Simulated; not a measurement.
A 12-atom cell of Zr3SnO8 built on monoclinic HfO2 (relaxed group P1), relaxed with r2SCAN. Space group P1 (No. 1), triclinic; conventional cell a = 5.121 Å, b = 5.163 Å, c = 5.425 Å, α = 96.9°, β = 90.3°, γ = 91.9°, 11.86 Å³ an atom. Around Zr lie 7 O at 2.03–2.46 Å; around Zr lie 7 O at 2.03–2.31 Å; around Zr lie 7 O at 2.05–2.35 Å; around Sn lie 6 O at 2.02–2.20 Å; around O lie 3 Zr at 2.13–2.35 Å and 1 Sn at 2.20 Å; around O lie 3 Zr at 2.06–2.19 Å; around O lie 1 Sn at 2.08 Å and 3 Zr at 2.14–2.46 Å; around O lie 1 Sn at 2.05 Å and 3 Zr at 2.19–2.44 Å (further sites aren't listed).

```yaml
crystal:
  lattice:
    - [5.16149, 0.08378, 0.11222]
    - [0.08479, 5.12006, 0.02779]
    - [-0.77275, 0.01349, 5.36921]
  atoms:
    - { symbol: Zr, position: [0.26500, 0.46298, 0.71486] }
    - { symbol: Zr, position: [0.72111, 0.96448, 0.78162] }
    - { symbol: Zr, position: [0.72686, 0.52873, 0.28873] }
    - { symbol: Sn, position: [0.25237, 0.01640, 0.18906] }
    - { symbol: O, position: [0.45383, 0.73744, 0.96460] }
    - { symbol: O, position: [0.57775, 0.28782, 0.57169] }
    - { symbol: O, position: [0.53905, 0.23677, 0.05814] }
    - { symbol: O, position: [0.45328, 0.78467, 0.46150] }
    - { symbol: O, position: [0.07491, 0.29885, 0.37289] }
    - { symbol: O, position: [0.93894, 0.78912, 0.11515] }
    - { symbol: O, position: [0.94270, 0.70207, 0.61371] }
    - { symbol: O, position: [0.05419, 0.19066, 0.86805] }
```

3 runs of the program on this cell differ in the functional (and in the settings that go with it). Levels are in eV from each run's valence top; v1 is the last filled band, c1 the first empty one.

Run A, mean stress -2.2 GPa (compression positive):
```
point     v5     v3     v1    c1    c2    c3
    Γ  -0.59  -0.33  -0.01  6.25  7.11  7.25
    X  -0.92  -0.40  -0.15  6.31  7.41  7.58
    Y  -1.00  -0.56  -0.25  6.62  7.15  7.44
```

Run B, mean stress 0.0 GPa (compression positive):
```
point     v5     v3     v1    c1    c2    c3
    Γ  -0.61  -0.34  -0.02  4.44  5.19  5.29
    X  -0.89  -0.39  -0.15  4.44  5.48  5.60
    Y  -0.97  -0.54  -0.26  4.73  5.21  5.47
```

Run C, mean stress -2.2 GPa (compression positive):
```
point     v5     v3     v1    c1    c2    c3
    Γ  -0.59  -0.33  -0.01  5.49  6.34  6.47
    X  -0.91  -0.40  -0.15  5.55  6.64  6.80
    Y  -1.00  -0.56  -0.25  5.85  6.38  6.66
```

**Question.** Match the runs to r2SCAN, HSE06, PBE0.

**Answer.** A is PBE0, B is r2SCAN, C is HSE06. In order of the gap: r2SCAN 4.06, HSE06 5.12, PBE0 5.88 eV. The stress vanishes for r2SCAN, which relaxed the cell.

The calculation is spin-unpolarised, and the structure need not be a phase that has been made.

Spin-orbit coupling is left out, which matters wherever the heavy atoms make up the band edges.

The stress of a hybrid is loosely converged in these runs.

The meshes of the hybrids are coarse, so their gaps aren't converged to the digits shown.

Wall times with 12 atoms in the input: PBE band structure, 8.4 s; r2SCAN single point, 14 s; r2SCAN relaxation, 37 s; PBE0 single point, 1.7 min; HSE06 single point, 1.7 min; PBE relaxation, 2.6 min. They ran on one NVIDIA H100 GPU, with 2 threads of AMD EPYC 7R13 (Zen 3). Each time covers all that its run computed. The hosts were shared, so the times are rough. The program was a development build.
